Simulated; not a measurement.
CsSb: from a trial structure to a relaxed crystal

Method: DFT PBE, scalar-relativistic, plane waves, PAW. Cutoff 420 eV, Γ-centred k mesh, Gaussian smearing, no spin polarisation in the final step.

The start puts CsSb on the FeB structure type (Pnma, No. 62), with Cs in place of Fe, Sb in place of B, at a guessed volume.

```
Cs Sb
1.0
     9.85217    0.00000    0.00000
     0.00000    5.28198    0.00000
     0.00000    0.00000    7.26676
Cs Sb
4 4
Direct
  0.18000 0.25000 0.12500
  0.82000 0.75000 0.87500
  0.32000 0.75000 0.62500
  0.68000 0.25000 0.37500
  0.03600 0.25000 0.61000
  0.96400 0.75000 0.39000
  0.46400 0.75000 0.11000
  0.53600 0.25000 0.89000
```

Cell and atoms relax at zero pressure; the relaxation can't lower the symmetry of the start. After a coarse first stage the cell is made exact in the group found at 0.06 Å.

The zero of energy is the elements' standard structures at the same level; no fitted shifts are applied.

**Question.** What does it relax into?

**Answer.** It keeps Pnma (No. 62). The result has the FeB (Cs on Fe sites) structure. Conventional cell: a = 11.217 Å, b = 4.690 Å, c = 7.393 Å. Cs is coordinated by 7 Sb at 3.98–4.18 Å, 6 Cs at 4.62–4.69 Å and 2 Cs at 4.97 Å; around Sb lie 2 Sb at 2.92 Å.

Space group Pnma (No. 62). a = 11.217 Å, b = 4.690 Å, c = 7.393 Å, α = 90.00°, β = 90.00°, γ = 90.00°
| atom | site | symmetry | x | y | z |
| --- | --- | --- | --- | --- | --- |
| Cs | 4c | .m. | 0.1837 | 0.2500 | 0.1005 |
| Sb | 4c | .m. | 0.0299 | 0.2500 | 0.6084 |

**Question.** What are its volume, energy, density and gap?

**Answer.** The volume per atom is 48.61 Å³, the density is 4.35 g/cm³ and the energy over the elements is -0.44 eV/atom. The gap on the 4×8×6 mesh is 0 eV (a metal).

The final run used a 4×8×6 mesh on its 8-atom cell and 0.10 eV smearing. For metals, differences of a few meV/atom aren't resolved. Spin–orbit coupling is left out. Symmetry constrained the relaxation, so the result can be a saddle point. The steps took of the order of 13 core-minutes in all.